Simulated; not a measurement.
**La8Os16C: what a change of kpoints.mp_grid.grid, basis.xc_grid does**

All numbers are calculated (PBEsol, no spin polarisation, no spin-orbit coupling; PAW set soft_2, 420 eV, k-mesh 3×3×3), not measured. These are the settings of the reference run.

Cell:

```
cell
1.0
     0.0000    0.0000   -7.6599
     0.0000    7.6599    0.0000
     7.6599    0.0000    0.0000
La Os C
8 16 1
Direct
  0.7386 0.7519 0.2457
  0.7479 0.2544 0.7431
  0.2448 0.7508 0.7544
  0.2448 0.2429 0.2468
  0.9965 0.5029 0.9966
  0.9963 0.0011 0.4946
  0.4942 0.5010 0.4965
  0.4889 0.9950 0.0023
  0.3745 0.1180 0.6255
  0.3586 0.6240 0.1351
  0.8661 0.1188 0.1161
  0.8499 0.6676 0.6396
  0.1589 0.3568 0.6406
  0.1177 0.8661 0.1314
  0.6101 0.3749 0.1157
  0.6101 0.8818 0.6225
  0.1126 0.1161 0.8814
  0.1033 0.6090 0.3885
  0.6103 0.1163 0.3772
  0.6103 0.6202 0.8812
  0.3743 0.3719 0.8794
  0.3584 0.8625 0.3735
  0.8500 0.3582 0.3299
  0.8660 0.8812 0.8789
  0.9438 0.4511 0.5465
```

The reference run of this cell is solved again as a single point with these keys changed:

| key | reference run | changed run |
| --- | --- | --- |
| kpoints.mp_grid.grid | [3, 3, 3] | [4, 4, 4] |
| basis.xc_grid | 2 | 4 |

Q: How far do the results move?

A: 

| quantity | reference run | changed run |
| --- | --- | --- |
| energy, changed less reference (meV an atom) | 0 | -2.3 |
| largest force (eV/Å) | 0.02 | 0.08 |
| gap on the mesh (eV) | 0.00 | 0.00 |

The energy moves by 2.3 meV an atom (0.06 eV for the cell). It took 7 iterations from the trained starting density.

Caveats: a single point, atoms not relaxed again.

Timing: 4 timed runs behind this (inputs of 6 to 25 atoms) took 4.3 s to 11 min of wall time each, on 8 threads of Arm Neoverse V2. Among them: PBEsol single point (24 atoms), 4.3 s; PBEsol cell relaxation (6 atoms), 9.6 s; PBEsol relaxation (25 atoms), 11 min. Launch command: `dft run input.yaml --threads 8 --pin off --max-ram 14336MiB --backend cpu --events-out ev --progress --plain --runs-dir out`. Each time covers all that its run computed. The hosts were shared with other jobs. The program was a development build.
